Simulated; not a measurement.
**Kick test of a cell of TaAl₃N₄**

It was reached by relaxing an invented guess, and it needn't be the stable form of this composition.

These are results of an electronic-structure code, DFT PBE, scalar-relativistic, plane waves, PAW, not measurements. Plane waves to 420 eV, a k mesh through Γ of 10×10×10 on the computed 8-atom cell and Gaussian smearing (0.10 eV); no spin polarisation.

The cell below (8 atoms, space group Pm-3m (No. 221)) is relaxed within its symmetry.

```
Ta Al N
1.0
     4.21817    0.00000    0.00000
     0.00000    4.21817    0.00000
     0.00000    0.00000    4.21817
Ta Al N
1 3 4
Direct
  0.50000 0.50000 0.50000
  0.00000 0.50000 0.00000
  0.00000 0.00000 0.50000
  0.50000 0.00000 0.00000
  0.50000 0.00000 0.50000
  0.00000 0.00000 0.00000
  0.50000 0.50000 0.00000
  0.00000 0.50000 0.50000
```

For the test it was strained at random (σ = 1.5 % a component), the atoms were moved at random (σ = 0.05 Å), and all was relaxed again on a coarse 6×6×6 mesh (in the run’s order of axes) with 0.20 eV smearing, with no symmetry imposed.

These runs have no spin–orbit coupling, which can matter for Ta. The cell is a metal run without spin; a magnetic state may lie lower.

Question: What happens?

Answer: It returns, within 1 meV/atom of the unmoved cell on that mesh and with the same symmetry when read at 0.1 Å. So it is stable against the distortions that fit this cell and that this random move excites. Modes that don't fit the cell aren't tested. Another cell of TaAl3N4 relaxed alike, in P-3m1, lies 139 meV/atom lower, so this cell isn't the stable form at this level.

Wall times with 8 atoms in the input, where recorded: PBE single point, 1.6 s; PBE cell relaxation (3 runs), 11 to 74 s each. They ran on one thread of Intel Xeon 6975P-C (Granite Rapids). Launch command: `dft run input.yaml --threads 1 --pin off --max-ram 2560MiB --backend cpu --events-out ev --progress --plain --runs-dir out`. The times give a sense of scale, and aren't a controlled comparison. The hosts were shared, and the program was a development build.
